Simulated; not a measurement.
The calculation used an electronic-structure code, DFT PBE, scalar-relativistic, plane waves, PAW. Settings: cutoff 420 eV, Γ-centred meshes spaced at most about 0.3 Å⁻¹, and about 0.25 Å⁻¹ or finer for metals (2π included), Gaussian smearing. Spin is collinear in cells that carry moments; the others ran without spin or lost their moments.

All energies are static (0 K, no zero-point motion).

Two relaxed structures of V₂MoS₆:

A. (opposed moments near 0.8 μB on the magnetic atoms; signs in the order of the file + − 0 0 0 0 0 0 0)

```xyz
9
Lattice="3.1820 0.0000 0.0000 -1.5910 2.7557 0.0000 0.0000 0.0000 22.4085" Properties=species:S:1:pos:R:3 pbc="T T T"
V     0.0000    0.0000   18.6876
V     0.0000    0.0000    3.7207
Mo    0.0000    0.0000   11.2044
S     0.0000    1.8371   20.1763
S     0.0000    1.8371    5.2095
S     0.0000    1.8371   12.7673
S     0.0000    1.8371    2.2320
S     0.0000    1.8371    9.6415
S     0.0000    1.8371   17.1987
```

B. (no moments)

```xyz
9
Lattice="5.5136 0.0000 0.0000 -2.7568 4.7750 0.0000 0.0000 0.0000 6.8893" Properties=species:S:1:pos:R:3 pbc="T T T"
V     0.0000    3.1833    0.0000
V     2.7568    1.5917    0.0000
Mo    0.0000    0.0000    0.0000
S     3.6280    0.0000    5.3831
S     0.9428    1.6330    5.3831
S    -1.8140    3.1420    5.3831
S     1.8856    0.0000    1.5063
S    -0.9428    1.6330    1.5063
S     1.8140    3.1420    1.5063
```

Question: Which is lower in energy, and by how much?

Answer: A is lower, by 99 meV/atom. A has space group P-6m2 (No. 187), 21.8 Å³/atom and no gap on its mesh; B has space group P-31m (No. 162), 20.2 Å³/atom and no gap. Counting S atoms around Mo and V (those within 1.25 times the shortest such distance or 1.15 times the sum of covalent radii, 1.27 where that leaves under three), A and B both have V 6, Mo 6. Their magnetic states differ too, which can make part of the margin. Both come from invented guesses.

No dispersion correction is applied, so the spacing and binding between layers, chains or molecules are poorly described (P-6m2, P-31m), and this can change margins and order among such cells. No Hubbard U is applied to the 3d shell of V. The magnetic state reached may not be the lowest. Cells relaxed within their symmetry can be saddle points. Some types were kept out of the candidates beforehand, so the set may lack a known form.
